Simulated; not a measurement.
# GaBi: levels at named points

Aim: the gap, band edges and levels at named points of GaBi.

Computed with the unnamed code (DFT PBEsol, scalar-relativistic, plane waves, PAW, unless a step's input says otherwise).

That is the level of the relaxation; later steps name their own.

**1. The system as given**

Symmetry: F-43m, No. 216, cubic system. Conventional cell: a = 6.333 Å, b = 6.333 Å, c = 6.333 Å, α = 90.00°, β = 90.00°, γ = 90.00°. Ga (site symmetry -43m) has 4 Bi at 2.74 Å as nearest neighbours. Around Bi (site symmetry -43m) lie 4 Ga at 2.74 Å.

As a file:

```
CELL_PARAMETERS angstrom
0.00000 3.16634 3.16634
3.16634 0.00000 3.16634
3.16634 3.16634 0.00000
ATOMIC_POSITIONS crystal
Ga 0.00000 0.00000 0.00000
Bi 0.25000 0.25000 0.25000
```

It is the result of an earlier relaxation at this level (volume 31.74 Å³/atom; gap on the mesh: none (metal)).

**2. The run at PBEsol on the hybrid's mesh**

File input.yaml:

```yaml
crystal:
  lattice:
    - [0.0, 3.1663369323, 3.1663369323]
    - [3.1663369323, 0.0, 3.1663369323]
    - [3.1663369323, 3.1663369323, 0.0]
  atoms:
    - { symbol: Ga, position: [0.0, 0.0, 0.0] }
    - { symbol: Bi, position: [0.25, 0.25, 0.25] }
basis:
  ecutwfc: 420
kpoints:
  mp_grid: { grid: [4, 4, 4] }
  band_path:
    path:
      - [0.0, 0.0, 0.0]
      - [-0.5, -0.5, 0.0]
      - [-0.375, -0.375, 0.25]
      - [-0.375, 0.0, 0.375]
      - [0.0, 0.0, 0.5]
      - [-0.5, -0.25, 0.25]
    npoints: 1
hamiltonian:
  xc: pbesol
scf:
  occupations: { method: gaussian, width: 0.1 }
  n_extra_bands: 4
output:
  forces: true
  stress: true
  eigenvalues: true
```

Command:

```console
dft run input.yaml --threads 2 --pin off --max-ram 5120MiB --backend cpu --events-out ev --progress --plain --runs-dir out
```

The log of the run:

```text
Warning: RAYON_NUM_THREADS=2 ignored (pool sized by the plan → 2); use --threads N
scf.n_extra_bands = 4 over 14 filled bands (N_el = 28.0): the run solves 18 bands
Engine: dft, x86_64-unknown-linux-gnu
Pseudopotentials: kind: paw
Pseudopotential: Ga, paw, valence charge 13, recommended cutoff 420 eV (normal), Ga.paw
Pseudopotential: Bi, paw, valence charge 15, recommended cutoff 420 eV (normal), Bi.paw
Functional definition: PBEsol
  exchange = pbesol_x
  correlation = pbesol_c
Crystal: 2 atoms, lattice volume = 63.489 Å³
Basis set: ecut = 420 eV, 1243 PW (Γ), exchange–correlation on 60×60×60 points (8 copies of the dense FFT grid, shifted against one another)
Bands: 18, of which v1, the nominal top of the filled ones, is band 14 counted from 1 (13 counted from 0)
Symmetry: 24 space group operations
Space group: F-43m (ITA 216), of the structure as read, at distance tolerance 4.0e-5 Å
k-points: 8 of 64 (time reversal used)
Non-local potential: Ga, projectors of the file, l = 0: 2, l = 1: 2, l = 2: 3, l = 3: 1
Non-local potential: Bi, projectors of the file, l = 0: 2, l = 1: 2, l = 2: 2, l = 3: 2
PAW form: soft (Blöchl's): semilocal exchange-correlation on the pseudo side does not see the compensation charge
PAW frozen core: Ga, regenerated for the run's functional, and the local potential with it (the file was generated under x = pbe(κ = 0.804, μ = 0.2195149727645171), c = pbe(β = 0.06672455060314922))
PAW frozen core: Bi, regenerated for the run's functional, and the local potential with it (the file was generated under x = pbe(κ = 0.804, μ = 0.2195149727645171), c = pbe(β = 0.06672455060314922))
PAW one-centre angular grid: Ga, 590 points (default); XC on 64 Gauss nodes
PAW one-centre angular grid: Bi, 590 points (default); XC on 64 Gauss nodes
Initial density: superposition of atomic densities (neutral atoms: chi_scale 0, normalization atom), corrected by the library's trained network
Initial wavefunctions: pseudopotential atomic-orbital guess
Functional: x = pbesol(κ = 0.804, μ = 0.12345679012345678), c = pbesol(β = 0.046)
SCF iter   1: F=—  HF=-15984.900315 eV  |F-HF|=—  |Δ(HF+E_count)|=         —  Δρ=1.47e-3  dr2=1.33e-3  ethr=1.77e-3  ⟨swp⟩=5.4  Hψ=719  notcnv=0
preconditioner: auto → none  [insulator: Δε(μ)=0.414 eV  Ē_g=18.535 eV  σ=0.100 eV  W_gap=0.50  n_scr=14 (ndim 8)  ℏωp=24.7 eV  f_vac=0.104  D(μ)=0.71/eV (n_scr^D=0)  ε∞_Penn≈2.8]
SCF iter   2: F=—  HF=-15984.899176 eV  |F-HF|=—  |Δ(HF+E_count)|=   1.14e-3  Δρ=5.16e-4  dr2=1.25e-4  ethr=4.76e-6  ⟨swp⟩=2.2  Hψ=307  notcnv=0
SCF iter   3: F=—  HF=-15984.899250 eV  |F-HF|=—  |Δ(HF+E_count)|=   7.42e-5  Δρ=2.57e-4  dr2=3.24e-5  ethr=4.46e-7  ⟨swp⟩=2.0  Hψ=244  notcnv=0
SCF iter   4: F=—  HF=-15984.899277 eV  |F-HF|=—  |Δ(HF+E_count)|=   2.71e-5  Δρ=8.31e-5  dr2=3.17e-6  ethr=1.16e-7  ⟨swp⟩=2.0  Hψ=215  notcnv=0
iter 5 did not close the SCF: its close was put off for the readings that it lacked (scf_convergence_deferred on its scf_iter line)
SCF iter   5: F=-15984.899283 eV  HF=-15984.899283 eV  |F-HF|=1.63e-7  |Δ(HF+E_count)|=   6.05e-6  Δρ=1.34e-5  dr2=8.01e-8  ethr=1.13e-8  ⟨swp⟩=2.0  Hψ=215  notcnv=0
SCF iter   6: F=-15984.899283 eV  HF=-15984.899283 eV  |F-HF|=3.46e-9  |Δ(HF+E_count)|=   1.89e-7  Δρ=3.02e-6  dr2=2.39e-9  ethr=2.86e-10  ⟨swp⟩=3.8  Hψ=600  notcnv=0
SCF 1 converged in 6 iterations: F = -15984.899283 eV  dr2 = 2.39e-9
NSCF: frozen V_eff on 6 k-points
SCF converged after 6 iterations
Free energy (F): -15984.899283 eV
Harris-Foulkes:  -15984.899283 eV  (|F-HF|=3.46e-9)
Internal energy: -15984.895746 eV  (E = F + TS)
E sigma→0 (E₀):  -15984.897514 eV
Entropy (-TS):   -0.003537 eV (-1.769 meV/atom)
Fermi energy:    7.272368 eV
--- Per-component energies (eV) ---
  E_band       = -204.590963
  E_kinetic    = 419.262357
  E_local      = -3898.309169  (includes V_loc(G=0)·N_el)
  E_nonlocal   = 985.120275
  E_hartree    = 1593.496140
  E_xc         = -217.779831
  E_vxc        = -201.031058  (∫ρ·V_xc dr)
  E_paw        = -12458.260903  (= ΣΔE_a)
  E_vpaw       = -696.624068  (= ΣTr[D̂ρ^β])
  E_aug_tail   = -0.000577  (compensation charges beyond the density's cutoff)
  E_ewald      = -2409.376768
  E_core_change = 0.952730  (= ΣΔE_core)
  E_smearing   = -0.003537  (= −TS)
  E_closure    = -0.000000  (closes the sum)
  Σ components = -15984.899283   (vs F -15984.899283, Δ=0.00e0)
--- Forces (eV/Å), atoms counted from 1 ---
  atom   1  Ga     0.00000000    -0.00000000     0.00000000
  atom   2  Bi    -0.00000000     0.00000000     0.00000000
  max |Σ_I F_I| component: 3.70e-17 eV/Å
--- Stress (GPa, compression-positive) ---
        0.626877       0.000000      -0.000000
        0.000000       0.626877       0.000000
       -0.000000       0.000000       0.626877
  P = ⅓ Tr σ = 0.6269 GPa (6.269 kbar)
--- Band table (eV; the first three rows and the last of 8) ---
  k-point 0: bands = ["-14.9492", "-14.9492", "-14.9492", "-14.9116", "-14.9116", "-7.4630", "-7.4630", "-7.4630", "-7.4244", "-7.4244", "-4.6732", "5.8557", "7.6962", "7.6962", "7.6962", "10.3393", "10.3393", "10.3393"]
  k-point 1: bands = ["-14.9489", "-14.9456", "-14.9456", "-14.9105", "-14.9105", "-7.4846", "-7.4579", "-7.4579", "-7.4256", "-7.4256", "-4.1772", "3.1413", "7.0052", "7.0052", "7.6878", "11.1740", "11.1740", "12.1739"]
  k-point 2: bands = ["-14.9487", "-14.9427", "-14.9427", "-14.9087", "-14.9087", "-7.5044", "-7.4534", "-7.4534", "-7.4262", "-7.4262", "-3.4812", "1.2769", "6.5553", "6.5553", "7.2723", "11.3420", "11.3420", "13.5448"]
  k-point 7: bands = ["-14.9486", "-14.9438", "-14.9338", "-14.9130", "-14.9060", "-7.5198", "-7.4464", "-7.4444", "-7.4291", "-7.4275", "-2.9732", "1.0724", "4.4512", "4.6969", "11.0504", "11.1719", "11.8893", "12.2204"]
```

Run time: 0.5 s. Hardware: 2 threads of AMD EPYC 9R45 (Zen 5), shared host; peak memory 0.37 GiB.

Levels at named points, in eV from the top of the last band filled by count:

| point | band 12 | band 13 | band 14 | band 15 | band 16 | band 17 |
| --- | --- | --- | --- | --- | --- | --- |
| Γ | -1.84 | 0.00 | 0.00 | 0.00 | 2.64 | 2.64 |
| X | -6.75 | -2.51 | -2.51 | 0.79 | 0.89 | 8.09 |
| U | -6.61 | -3.48 | -2.14 | 1.11 | 3.48 | 5.88 |
| K | -6.61 | -3.48 | -2.14 | 1.11 | 3.48 | 5.88 |
| L | -6.42 | -1.14 | -1.14 | -0.42 | 3.65 | 3.65 |
| W | -6.62 | -3.25 | -3.00 | 3.35 | 3.48 | 4.19 |

**3. The run at HSE06**

input.yaml, as its differences from that of step 2:

```diff
@@ -22,3 +22,3 @@
 hamiltonian:
-  xc: pbesol
+  xc: hse06
 scf:
@@ -27,4 +27,2 @@
 output:
-  forces: true
-  stress: true
   eigenvalues: true
```

Command:

```console
dft run input.yaml --threads 2 --pin off --max-ram 5120MiB --backend cpu --events-out ev --progress --plain --runs-dir out
```

The log of the run:

```text
Warning: RAYON_NUM_THREADS=2 ignored (pool sized by the plan → 2); use --threads N
scf.n_extra_bands = 4 over 14 filled bands (N_el = 28.0): the run solves 18 bands
[... 4 set-up lines as earlier in the session ...]
Functional definition: HSE06
  parameter a = 0.25
  parameter omega = 0.11/bohr
  exchange = pbe_x - a*pbe_x_sr(omega) + a*exact_x_sr(omega)
  correlation = pbe_c
Crystal: 2 atoms, lattice volume = 63.489 Å³
Basis set: ecut = 420 eV, 1243 PW (Γ)
Bands: 18, of which v1, the nominal top of the filled ones, is band 14 counted from 1 (13 counted from 0)
[... 2 set-up lines as earlier in the session ...]
k-points: 8 of 64 (time reversal used)
[... 9 set-up lines as earlier in the session ...]
Functional: x = pbe(κ = 0.804, μ = 0.2195149727645171), c = pbe(β = 0.06672455060314922), warm-up for x = pbe(κ = 0.804, μ = 0.2195149727645171) + 0.25 (exact − pbe) at short range (hse, ω = 0.20786987370883472 Å⁻¹), c = pbe(β = 0.06672455060314922); HSE06 as pw.x's `hse` composes it (authors' and Libxc's form: `xc: wpbeh`)
SCF iter   1: F=—  HF=-16179.338405 eV  |F-HF|=—  |Δ(HF+E_count)|=         —  Δρ=6.68e-4  dr2=1.06e-4  ethr=1.77e-3  ⟨swp⟩=6.5  Hψ=578  notcnv=0
preconditioner: auto → none  [insulator: Δε(μ)=0.373 eV  Ē_g=18.643 eV  σ=0.100 eV  W_gap=0.50  n_scr=14 (ndim 8)  ℏωp=24.7 eV  f_vac=0.104  D(μ)=0.71/eV (n_scr^D=0)]
SCF iter   2: F=—  HF=-16179.339645 eV  |F-HF|=—  |Δ(HF+E_count)|=   1.24e-3  Δρ=3.13e-4  dr2=2.39e-5  ethr=3.77e-7  ⟨swp⟩=5.0  Hψ=561  notcnv=0
SCF iter   3: F=—  HF=-16179.339718 eV  |F-HF|=—  |Δ(HF+E_count)|=   7.28e-5  Δρ=1.39e-4  dr2=4.71e-6  ethr=8.52e-8  ⟨swp⟩=3.0  Hψ=326  notcnv=0
iter 4 solved again at ethr=3.01e-10 eV; its pass at ethr=1.68e-8 eV (dr2=8.42e-8 eV) is discarded
SCF iter   4: F=—  HF=-16179.339737 eV  |F-HF|=—  |Δ(HF+E_count)|=   1.90e-5  Δρ=1.62e-5  dr2=8.80e-8  ethr=3.01e-10  ⟨swp⟩=4.0  Hψ=693  notcnv=0
SCF iter   5: F=—  HF=-16179.339737 eV  |F-HF|=—  |Δ(HF+E_count)|=   3.49e-7  Δρ=4.09e-6  dr2=7.66e-9  ethr=3.01e-10  ⟨swp⟩=3.4  Hψ=289  notcnv=0
SCF iter   6: F=-16179.339737 eV  HF=-16179.339737 eV  |F-HF|=1.55e-10  |Δ(HF+E_count)|=   3.89e-8  Δρ=9.41e-7  dr2=4.39e-10  ethr=2.74e-11  ⟨swp⟩=4.2  Hψ=312  notcnv=0
SCF 1 converged in 6 iterations: F = -16179.339737 eV  dr2 = 4.39e-10
Initial density: handed on by an earlier stage of this run
Initial wavefunctions: those handed on with the density
Functional: x = pbe(κ = 0.804, μ = 0.2195149727645171) + 0.25 (exact − pbe) at short range (hse, ω = 0.20786987370883472 Å⁻¹), c = pbe(β = 0.06672455060314922); HSE06 as pw.x's `hse` composes it (authors' and Libxc's form: `xc: wpbeh`)
Exchange kernel: α = 0.2500, screened, ω = 0.2079 Å⁻¹, Wigner–Seitz truncation, v(0) = 1038.6388 eV·Å³, q-mesh 4×4×4, nearest image of the exchange supercell L = 17.91 Å, pair-density grid 18×18×18, without the augmentation charges, whose exchange is taken in its separable form by FFT convolution over the k-point mesh (sized by the pseudopotential files, 25×25×25 at the most), smooth part of the exact exchange by density-matrix convolution
Frozen-core exchange: fock
iter 1 solved again at ethr=6.55e-5 eV; its pass at ethr=1.00e-1 eV (dr2=1.83e-2 eV) is discarded
SCF iter   1: F=—  HF=-16183.642855 eV  |F-HF|=—  |Δ(HF+E_count)|=         —  Δρ=1.11e-2  dr2=3.28e-2  ethr=6.55e-5  ⟨swp⟩=5.0  Hψ=813  notcnv=0
eigensolver tolerance schedule calibrated: the retry pair's looser diagonalisation under-reported the residual by θ = 0.39 (0.12/decade); ethr = c·dr2/N_el runs at the constant in force after the calibration composes with the one it found (an armed cap, an earlier calibration), c = 6.5e-2
preconditioner: auto → none  [insulator: Δε(μ)=0.754 eV  Ē_g=21.218 eV  σ=0.100 eV  W_gap=0.68  n_scr=14 (ndim 8)  ℏωp=24.7 eV  f_vac=0.104  D(μ)=1.05/eV (n_scr^D=8)]
SCF iter   2: F=—  HF=-16183.638324 eV  |F-HF|=—  |Δ(HF+E_count)|=   4.53e-3  Δρ=4.20e-3  dr2=5.51e-3  ethr=6.55e-5  ⟨swp⟩=4.0  Hψ=390  notcnv=0
preconditioner: auto → Kerker (q_TF=auto, 2.380 Å⁻¹)  [metal: Δε(μ)=0.091 eV  Ē_g=21.056 eV  σ=0.100 eV  W_gap=0.41  n_scr=14 (ndim 8)  ℏωp=24.7 eV  f_vac=0.105  D(μ)=0.86/eV (n_scr^D=0)]
SCF iter   3: F=—  HF=-16183.639527 eV  |F-HF|=—  |Δ(HF+E_count)|=   1.20e-3  Δρ=1.93e-3  dr2=1.46e-3  ethr=1.23e-5  ⟨swp⟩=2.6  Hψ=263  notcnv=0
SCF iter   4: F=—  HF=-16183.639450 eV  |F-HF|=—  |Δ(HF+E_count)|=   7.64e-5  Δρ=3.15e-4  dr2=4.19e-5  ethr=3.39e-6  ⟨swp⟩=3.4  Hψ=335  notcnv=0
SCF iter   5: F=—  HF=-16183.639425 eV  |F-HF|=—  |Δ(HF+E_count)|=   2.52e-5  Δρ=1.92e-4  dr2=1.71e-5  ethr=7.67e-8  ⟨swp⟩=4.0  Hψ=447  notcnv=0
SCF iter   6: F=-16183.639415 eV  HF=-16183.639415 eV  |F-HF|=2.73e-7  |Δ(HF+E_count)|=   1.03e-5  Δρ=3.74e-5  dr2=7.79e-7  ethr=3.82e-8  ⟨swp⟩=4.0  Hψ=380  notcnv=0
SCF 2 stopped early in 6 iterations: F = -16183.639415 eV  dr2 = 7.79e-7
hybrid outer 1: dexx = +1.474e-2 eV, tail = 4.55e-5 eV
Exchange kernel: α = 0.2500, screened, ω = 0.2079 Å⁻¹, Wigner–Seitz truncation, v(0) = 1038.6388 eV·Å³, q-mesh 4×4×4, nearest image of the exchange supercell L = 17.91 Å, pair-density grid 18×18×18, without the augmentation charges, whose exchange is taken in its separable form by FFT convolution over the k-point mesh (sized by the pseudopotential files, 25×25×25 at the most), smooth part of the exact exchange by density-matrix convolution
Frozen-core exchange: fock
SCF iter   1: F=—  HF=-16183.639315 eV  |F-HF|=—  |Δ(HF+E_count)|=         —  Δρ=4.64e-5  dr2=2.18e-6  ethr=8.12e-7  ⟨swp⟩=3.2  Hψ=322  notcnv=0
preconditioner: auto → Kerker (q_TF=auto, 2.380 Å⁻¹)  [metal: Δε(μ)=0.114 eV  Ē_g=21.075 eV  σ=0.100 eV  W_gap=0.49  n_scr=14 (ndim 8)  ℏωp=24.7 eV  f_vac=0.107  D(μ)=0.77/eV (n_scr^D=0)]
SCF iter   2: F=—  HF=-16183.639317 eV  |F-HF|=—  |Δ(HF+E_count)|=   1.84e-6  Δρ=4.27e-5  dr2=1.92e-6  ethr=7.13e-9  ⟨swp⟩=4.0  Hψ=386  notcnv=0
SCF iter   3: F=—  HF=-16183.639317 eV  |F-HF|=—  |Δ(HF+E_count)|=   4.41e-7  Δρ=2.12e-5  dr2=5.83e-7  ethr=6.81e-9  ⟨swp⟩=2.0  Hψ=258  notcnv=0
iter 4 solved again at ethr=1.74e-10 eV; its pass at ethr=2.07e-9 eV (dr2=4.87e-8 eV) is discarded
SCF iter   4: F=-16183.639317 eV  HF=-16183.639317 eV  |F-HF|=8.11e-10  |Δ(HF+E_count)|=   8.90e-8  Δρ=6.46e-6  dr2=4.92e-8  ethr=1.74e-10  ⟨swp⟩=3.8  Hψ=621  notcnv=0  defer=3
SCF 3 converged in 4 iterations: F = -16183.639317 eV  dr2 = 4.92e-8
hybrid outer 2: dexx = +1.157e-6 eV, tail = 1.33e-7 eV, Δε = 2.38e-3 eV (about 1.63e-4 eV left of the loop's levels)
NSCF: frozen V_eff on 6 k-points
hybrid SCF converged: 2 outer / 10 inner (+6 warm-up), last move |dexx| = 1.16e-6 eV, tail = 1.33e-7 eV
Stability not checked: this state was not tested for a lower state beside it, because the functional holds exact exchange (a hybrid, or Hartree-Fock), whose exchange loop this test does not read (fock_operator; see scf.lower_state_search)
Free energy (F): -16183.639317 eV
Frozen-core exchange: fock
Harris-Foulkes:  -16183.639317 eV  (|F-HF|=8.11e-10)
Internal energy: -16183.635491 eV  (E = F + TS)
E sigma→0 (E₀):  -16183.637404 eV
Entropy (-TS):   -0.003825 eV (-1.913 meV/atom)
Fermi energy:    7.558684 eV
--- Per-component energies (eV) ---
  E_band       = -259.085451
  E_kinetic    = 416.967048
  E_local      = -3899.633859  (includes V_loc(G=0)·N_el)
  E_nonlocal   = 984.852743
  E_hartree    = 1601.035094
  E_xc         = -175.654384
  E_vxc        = -160.006179  (∫ρ·V_xc dr)
  E_exx        = -82.991810  (= α·E_x^exact, valence–valence)
  E_paw        = -12619.096703  (= ΣΔE_a)
  E_vpaw       = -637.340661  (= ΣTr[D̂ρ^β])
  E_aug_tail   = -0.000549  (compensation charges beyond the density's cutoff)
  E_ewald      = -2409.376768
  E_core_change = 0.263698  (= ΣΔE_core)
  E_smearing   = -0.003825  (= −TS)
  E_closure    = 0.000000  (closes the sum)
  Σ components = -16183.639317   (vs F -16183.639317, Δ=1.82e-12)
--- Band table (eV; the first three rows and the last of 8) ---
  k-point 0: bands = ["-16.9866", "-16.9866", "-16.9866", "-16.9419", "-16.9419", "-10.4323", "-10.4323", "-10.4323", "-10.3925", "-10.3925", "-5.9092", "6.2375", "7.5462", "7.5462", "7.5462", "10.8101", "10.8101", "10.8101"]
  k-point 1: bands = ["-16.9861", "-16.9829", "-16.9829", "-16.9405", "-16.9405", "-10.4452", "-10.4275", "-10.4275", "-10.3938", "-10.3938", "-5.3564", "2.7643", "6.8061", "6.8061", "8.0675", "11.6942", "11.6942", "12.8110"]
  k-point 2: bands = ["-16.9856", "-16.9798", "-16.9798", "-16.9385", "-16.9385", "-10.4577", "-10.4229", "-10.4229", "-10.3949", "-10.3949", "-4.5614", "0.5878", "6.3050", "6.3050", "7.6617", "11.8583", "11.8583", "14.2174"]
  k-point 7: bands = ["-16.9859", "-16.9809", "-16.9706", "-16.9427", "-16.9354", "-10.4709", "-10.4165", "-10.4141", "-10.3977", "-10.3957", "-3.9676", "0.3443", "4.0621", "4.3364", "11.6614", "11.7940", "12.3876", "12.7884"]
```

Run time: 9.7 s. Hardware: 2 threads of AMD EPYC 9R45 (Zen 5), shared host; peak memory 0.99 GiB.

Levels at named points, in eV from the top of the last band filled by count:

| point | band 12 | band 13 | band 14 | band 15 | band 16 | band 17 |
| --- | --- | --- | --- | --- | --- | --- |
| Γ | -1.31 | 0.00 | 0.00 | 0.00 | 3.26 | 3.26 |
| X | -7.34 | -2.72 | -2.72 | 1.34 | 1.43 | 9.17 |
| U | -7.18 | -3.73 | -2.31 | 1.68 | 4.20 | 6.80 |
| K | -7.18 | -3.73 | -2.31 | 1.68 | 4.20 | 6.80 |
| L | -6.96 | -1.24 | -1.24 | 0.12 | 4.31 | 4.31 |
| W | -7.20 | -3.48 | -3.21 | 4.12 | 4.25 | 4.84 |

**4. All levels side by side**

| level | k mesh | gap (eV) | least direct gap (eV) | top at | bottom at | CPU time (s) |
| --- | --- | --- | --- | --- | --- | --- |
| PBEsol on the hybrid's mesh | 4×4×4 | 0.00 | 0.00 | Γ | L | 0.69 |
| HSE06 | 4×4×4 | 0.00 | 0.00 | Γ | Γ | 18 |

Gaps are by band count over the mesh and the named points; a gap of 0 means that the bands overlap or touch.

**5. Summary of results**

| quantity | value |
| --- | --- |
| gap, HSE06 | 0.00 eV |

At HSE06 the bands touch or overlap. These runs have no spin-orbit coupling; with Bi it would split and shift bands.
